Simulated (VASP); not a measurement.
# Nb, self-consistent run: which settings are enough?

Nb, I4/mmm (no. 139), 1 atom in the cell. PBE with D3(BJ); PAW potentials Nb_sv (PBE set). VASP 6.6.1.

Wanted: energy within 10 meV/atom.

What the run is for: energy.

POSCAR:
```
Nb
1.0
   -1.6639500000      1.6639500000      1.6473105000
    1.6639500000     -1.6639500000      1.6473105000
    1.6639500000      1.6639500000     -1.6473105000
Nb
1
Direct
    0.0000000000      0.0000000000      0.0000000000
```

The series start from Plane-wave cutoff (eV): 380; Smearing width (eV): 0.03; k-point mesh: 15 × 15 × 15; Precision mode (PREC): Accurate; Bands in all (NBANDS): 16; Use of symmetry (ISYM): defaults. Each series keeps the choices made before it, and each single choice may use up half of a tolerance.

## Plane-wave cutoff (eV)

| Plane-wave cutoff (eV) | Energy less reference (meV/atom) | SCF iterations | Time (s) |
|---|---|---|---|
| 240 | -20 | 14 | 23 |
| 300 | 15 | 12 | 22 |
| 340 | 11 | 12 | 31 |
| 380 | 5 | 12 | 31 |
| 440 | 2 | 12 | 39 |
| 520 | 0 | 12 | 65 |
| 620 | 0 | 12 | 66 |
| 740 (reference) | 0 | 12 | 105 |

Chosen: 440, the loosest value from which every tighter one stays within half of the tolerance.

## Smearing width (eV)

| Smearing width (eV) | Energy less reference (meV/atom) | SCF iterations | Time (s) |
|---|---|---|---|
| 0.15 | -4 | 12 | 41 |
| 0.1 | -1 | 12 | 41 |
| 0.07 | -1 | 12 | 40 |
| 0.05 | 0 | 12 | 39 |
| 0.03 | 0 | 12 | 39 |
| 0.02 (reference) | 0 | 12 | 40 |

Chosen: 0.15.

These runs use the 15 × 15 × 15 mesh, and narrower widths need denser meshes.

## k-point mesh

| k-point mesh | Energy less reference (meV/atom) | SCF iterations | Time (s) |
|---|---|---|---|
| 5 × 5 × 5 | 45 | 12 | 3.8 |
| 6 × 6 × 6 | 23 | 12 | 5.4 |
| 8 × 8 × 8 | -26 | 12 | 9.4 |
| 10 × 10 × 10 | 19 | 12 | 16 |
| 13 × 13 × 13 | -3 | 12 | 28 |
| 15 × 15 × 15 | 1 | 12 | 41 |
| 18 × 18 × 18 | 0 | 12 | 65 |
| 22 × 22 × 22 | 0 | 12 | 112 |
| 26 × 26 × 26 (reference) | 0 | 12 | 173 |

Chosen: 13 × 13 × 13.

## Precision mode (PREC)

| Precision mode (PREC) | Energy less reference (meV/atom) | SCF iterations | Time (s) |
|---|---|---|---|
| SingleN | 0 | 12 | 16 |
| Normal | 0 | 12 | 16 |
| Accurate (reference) | 0 | 12 | 28 |

Chosen: SingleN.

## Bands in all (NBANDS)

| Bands in all (NBANDS) | Energy less reference (meV/atom) | SCF iterations | Time (s) |
|---|---|---|---|
| 8 | 0 | 12 | 9.0 |
| 9 | 0 | 12 | 10 |
| 11 | 0 | 12 | 12 |
| 13 | 0 | 12 | 13 |
| 16 | 0 | 12 | 16 |
| 25 (reference) | 0 | 12 | 24 |

Chosen: 8.

## Use of symmetry (ISYM)

| Use of symmetry (ISYM) | Energy less reference (meV/atom) | SCF iterations | Time (s) |
|---|---|---|---|
| defaults | 0 | 12 | 9.0 |
| ISYM=1 | 0 | 12 | 9.1 |
| ISYM=0 | 0 | 12 | 46 |
| ISYM=-1 | 0 | 12 | 91 |

Chosen: defaults; no other choice that stays within half of the tolerance saves 30 % of the time.

## All choices together

| Input | Energy less reference (meV/atom) | Time (s) |
|---|---|---|
| the program's defaults (naive) | 30 | 1.2 |
| chosen settings | -4 | 9.0 |
| reference settings throughout | 0 | 699 |

The tolerance is met.

## The input

INCAR:
```
SYSTEM = Nb
ALGO = Normal
EDIFF = 1E-6
ENCUT = 440
GGA = PE
GGA_COMPAT = .False.
ISIF = 2
ISMEAR = -1
IVDW = 12
LASPH = .True.
LCHARG = .False.
LREAL = .False.
LWAVE = .False.
NBANDS = 8
NELM = 120
PREC = SingleN
SIGMA = 0.15
```

KPOINTS:
```
Automatic mesh
0
Gamma
  13 13 13
  0 0 0
```

Commands:
```
cat potpaw_PBE.64/Nb_sv/POTCAR > POTCAR
mpirun -np 1 vasp_std > vasp.out
```

The chosen input took VASP 6.6.1 9.0 s on 1 core (AMD EPYC 7R13 (Zen 3)), a shared host.

## An input that fails: cutoff far too low

VASP's message: EDDAV: Call to ZHEGV failed. Returncode = 1 2 16.

Changes against the starting input:
```
- NELM = 120
- ENCUT = 380
+ NELM = 88
+ ENCUT = 100
```
